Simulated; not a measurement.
Molecular dynamics on a 2×2×1 supercell (16 atoms) of Cd2SeO (ordering on zincblende), relaxed with r2SCAN. Forces come from PBEsol: a Nosé-Hoover thermostat at fixed volume, 100 K, steps of 1.5 fs. Classical nuclei, no spin polarisation; a few dozen steps show the first response, not equilibrium. The structure comes from a prototype and may be hypothetical.

```yaml
crystal:
  lattice:
    - [8.03388145, 0.0, 0.0]
    - [0.0, 8.03388145, 0.0]
    - [0.0, 0.0, 5.361094123]
  atoms:
    - { symbol: O, position: [0.0, 0.0, 0.0] }
    - { symbol: Cd, position: [0.0, 0.25, 0.8125683485] }
    - { symbol: Se, position: [0.25, 0.25, 0.5] }
    - { symbol: Cd, position: [0.25, 0.0, 0.1874316515] }
    - { symbol: O, position: [0.0, 0.5, 0.0] }
    - { symbol: Cd, position: [0.0, 0.75, 0.8125683485] }
    - { symbol: Se, position: [0.25, 0.75, 0.5] }
    - { symbol: Cd, position: [0.25, 0.5, 0.1874316515] }
    - { symbol: O, position: [0.5, 0.0, 0.0] }
    - { symbol: Cd, position: [0.5, 0.25, 0.8125683485] }
    - { symbol: Se, position: [0.75, 0.25, 0.5] }
    - { symbol: Cd, position: [0.75, 0.0, 0.1874316515] }
    - { symbol: O, position: [0.5, 0.5, 0.0] }
    - { symbol: Cd, position: [0.5, 0.75, 0.8125683485] }
    - { symbol: Se, position: [0.75, 0.75, 0.5] }
    - { symbol: Cd, position: [0.75, 0.5, 0.1874316515] }
kpoints:
  mp_grid: { grid: [2, 2, 2] }
hamiltonian:
  xc: pbesol
scf:
  occupations: { method: fermi_dirac, width: 0.02 }
md:
  ensemble: nvt_nose_hoover
  temperature: 100
  timestep: 1.5
  n_steps: 30
  initial_velocities: maxwell_boltzmann
  seed: 8084
```

Command: `dft run input.yaml --threads 4 --pin off --max-ram 3686MiB --backend cpu --events-out ev --progress --plain --runs-dir out`. It took 2.6 min on 4 threads of Arm Neoverse V1, on a shared host, load about 1.1 per core; peak host memory 1.5 GiB.

```
step  t (fs)  T (K)  free energy F from step 0 (meV/atom)  kinetic energy (meV/atom)  largest force (eV/Å)
   0       0    100                                   0.0                       12.1                  0.06
   1     1.5    100                                   0.1                       12.1                  0.08
   2       3     98                                   0.2                       11.9                  0.16
   3     4.5     96                                   0.5                       11.6                  0.23
   4       6     93                                   0.8                       11.3                  0.30
   5     7.5     90                                   1.2                       10.9                  0.37
   6       9     86                                   1.7                       10.4                  0.44
   7    10.5     82                                   2.2                        9.9                  0.50
   8      12     77                                   2.8                        9.3                  0.56
   9    13.5     73                                   3.3                        8.8                  0.61
  10      15     68                                   3.9                        8.2                  0.65
  11    16.5     64                                   4.4                        7.7                  0.69
  12      18     60                                   4.9                        7.2                  0.72
  13    19.5     56                                   5.4                        6.8                  0.74
  14      21     53                                   5.7                        6.4                  0.75
  15    22.5     51                                   6.0                        6.1                  0.75
  16      24     49                                   6.3                        5.9                  0.75
  17    25.5     48                                   6.4                        5.8                  0.74
  18      27     47                                   6.5                        5.7                  0.72
  19    28.5     47                                   6.5                        5.7                  0.69
  20      30     48                                   6.4                        5.8                  0.66
  21    31.5     49                                   6.3                        5.9                  0.62
  22      33     50                                   6.2                        6.1                  0.58
  23    34.5     52                                   6.0                        6.3                  0.53
  24      36     54                                   5.8                        6.5                  0.50
  25    37.5     55                                   5.6                        6.7                  0.49
  26      39     57                                   5.4                        6.9                  0.48
  27    40.5     59                                   5.3                        7.1                  0.47
  28      42     60                                   5.2                        7.3                  0.47
  29    43.5     61                                   5.1                        7.4                  0.47
  30      45     62                                   5.0                        7.5                  0.47
```

The temperature starts at 100 K, is lowest at step 18 (47 K, 27 fs) and ends at 62 K. The thermostat hasn't had time to restore it. The atoms start on their lattice sites with kinetic energy alone, so much of it first passes into potential energy. By the last step the atoms have moved 0.05 Å in the root mean square, the drift of the whole cell taken out, 0.09 Å at most.

Positions (Å) and forces (eV/Å) at step 30:
```
O   -0.026  -0.012   0.022     0.023  -0.009  -0.103
Cd  -0.022   2.024   4.374    -0.049  -0.049   0.121
Se   1.953   2.010   2.685     0.302  -0.141   0.015
Cd   1.994  -0.045   1.004    -0.117   0.288   0.069
O    0.015   4.036   0.053    -0.018  -0.067  -0.202
Cd   0.033   6.012   4.339     0.104   0.078  -0.034
Se   2.092   5.996   2.650    -0.424   0.071   0.156
Cd   2.060   4.008   1.000    -0.235  -0.147   0.054
O    3.998   0.012   0.012     0.030   0.078  -0.078
Cd   4.027   2.047   4.352    -0.067  -0.283  -0.316
Se   6.042   1.994   2.633    -0.158   0.351   0.268
Cd   5.981  -0.006   1.053     0.138  -0.280  -0.141
O    4.024   4.025  -0.025     0.004   0.059   0.006
Cd   3.998   6.053   4.365     0.235   0.078   0.014
Se   6.034   5.987   2.714     0.001   0.156   0.018
Cd   5.995   4.063   0.976     0.230  -0.187   0.153
```
